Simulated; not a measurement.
## Structures of Li4BiPb: which is lowest?

Plane-wave DFT with scalar-relativistic PAW potentials, cutoff 420 eV, Γ-centred meshes chosen by cell and gap, Gaussian smearing with energies taken to zero width. Every cell was relaxed (cell and atoms) in a run of its own, within the symmetry of its start. Functional: PBE.

Relaxed structures (starts from databases or built by putting these elements on another compound's sites):
A. I4_1/amd, 12 atoms in the computed cell, a = 5.562 Å, c = 17.267 Å; sites (symmetry × multiplicity) Li .2. × 16, Bi -4m2 × 4, Pb -4m2 × 4; start: built
B. F-43m, 6 atoms in the computed cell, a = 8.008 Å; sites (symmetry × multiplicity) Li .3m × 16, Bi -43m × 4, Pb -43m × 4; start: built
C. I4_1/amd, 12 atoms in the computed cell, a = 10.458 Å, c = 6.515 Å; sites (symmetry × multiplicity) Li .m. × 16, Bi -4m2 × 4, Pb -4m2 × 4; start: built

Task: Rank them by energy. Could pressure change the order?

Result:
```tsv
structure	group	E − E(lowest) (meV/atom)	V (Å³/atom)	gap on mesh (eV)
A	I4_1/amd	0.0	22.25	0.00
B	F-43m	79	21.40	0.00
C	I4_1/amd	131	29.69	0.00
```

A is lowest, 79 meV/atom under B. B is denser by 0.86 Å³/atom, so pressure favours it: ΔE/ΔV, with ΔE in eV and 1 eV/Å³ = 160.2 GPa, gives about 15 GPa for equal enthalpy if both cells were rigid, a rough figure since the two compress differently. Other structures may lie lower than all of these, and vibrations aren't counted.

Spin-orbit coupling is left out, which matters for the bands of heavy elements. For Tl, Pb and Bi spin-orbit coupling shifts energies too.

Time and hardware: 3 timed runs behind this (PBE cell relaxation; inputs of 6 to 12 atoms) took 41 s to 5.9 min of wall time each, on one thread of AMD EPYC 9R45 (Zen 5) or Arm Neoverse V1. Launch command: `dft run input.yaml --threads 1 --pin off --max-ram 2560MiB --backend cpu --events-out ev --progress --plain --runs-dir out`. The hosts were shared, and the program was a development build.
